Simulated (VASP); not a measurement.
# PbO: optical spectrum of independent particles, by functional and spin-orbit coupling

PbO, P4/nmm (no. 129), 4 atoms in the cell.

| Functional | Spin-orbit coupling | ε at zero frequency, electronic | Refractive index at 1064 nm | Direct gap on the mesh (eV) |
|---|---|---|---|---|
| PBE | no | 6.97 | 2.72 | 2.11 |
| LDA | no | 7.21 | 2.77 | 2.06 |
| PBEsol | no | 7.17 | 2.77 | 2.05 |
| r2SCAN | no | 6.15 | 2.54 | 2.52 |
| RPBE | no | 6.79 | 2.68 | 2.17 |
| PBE | yes | 7.07 | 2.75 | 2.14 |

Limits: The 6×6×4 mesh is coarse for a spectrum: peaks stand apart that a denser mesh merges; rows 1, 2, 3, 4, 5: spin-orbit coupling is left out, which can matter with atoms this heavy; the pull between electron and hole is left out; ε and the spectrum are means over the tensor's diagonal, which can differ by direction here.

## Input of the first row

INCAR:
```
SYSTEM = PbO
ALGO = Normal ; CSHIFT = 0.1
EDIFF = 1E-7 ; ENCUT = 460
GGA = PE ; ISMEAR = 0
KPAR = 4 ; LASPH = .TRUE.
LCHARG = .FALSE. ; LOPTICS = .TRUE.
LWAVE = .TRUE. ; NBANDS = 44
NEDOS = 2000 ; PREC = Accurate
SIGMA = 0.02
```

KPOINTS:
```
k-points
0
Gamma
  6 6 4
```

POSCAR:
```
PbO
1.0
    3.9900000000      0.0000000000      0.0000000000
    0.0000000000      3.9900000000      0.0000000000
    0.0000000000      0.0000000000      5.0100000000
Pb O
2 2
Direct
    0.5000000000      0.0000000000      0.7600000000
    0.0000000000      0.5000000000      0.2400000000
    0.5000000000      0.5000000000      0.0000000000
    0.0000000000      0.0000000000      0.0000000000
```

Commands:
```
cat potpaw_PBE.64/Pb_d/POTCAR potpaw_PBE.64/O/POTCAR > POTCAR
mpirun -np 4 vasp_std > vasp.out
```

Changes of the last row against the first:
```
- NBANDS = 44
+ NBANDS = 88
+ LSORBIT = True
+ MAGMOM = 12*0
+ GGA_COMPAT = False
- mpirun -np 4 vasp_std > vasp.out
+ mpirun -np 4 vasp_ncl > vasp.out
```

VASP 6.6.1 took 12 s on 4 cores (Intel Xeon 6975P-C (Granite Rapids)), a shared host.
